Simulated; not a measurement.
Ribbons are cut from the relaxed SnS2 monolayer (P-3m1, bond 2.60 Å, gap on the mesh 1.57 eV); N counts dimer lines (armchair) or zigzag chains, and the edge energy is per length, the mean of both edges over the sheet.

Computed with DFT PBE, scalar-relativistic, plane waves, PAW.

Cutoff 420 eV, Gaussian smearing of 0.05 eV, energies at zero smearing, symmetry of each start kept, no spin polarisation.

Q: Order these by edge energy, lowest first.
A. armchair, N = 6
B. zigzag, N = 4

A: B (0.116 eV/Å), A (0.157 eV/Å).

```tsv
start	atoms	k mesh	edge energy (eV/Å)	period (Å)	gap on the mesh (eV)	highest filled level or Fermi level under vacuum (eV)
zigzag, N = 4	12	1×1×15	0.116	3.638	1.55	6.61
armchair, N = 6	18	1×1×5	0.157	6.416	1.48	-
```

A dash: not computed, or not clear enough to read.

The gap is read on a mesh, which can miss the band edges, so it can be too wide.

Edges run without spin may have a lower magnetic state.

Cost: 2 runs of about 17 core-minutes in all, on Arm Neoverse V1 (shared hosts).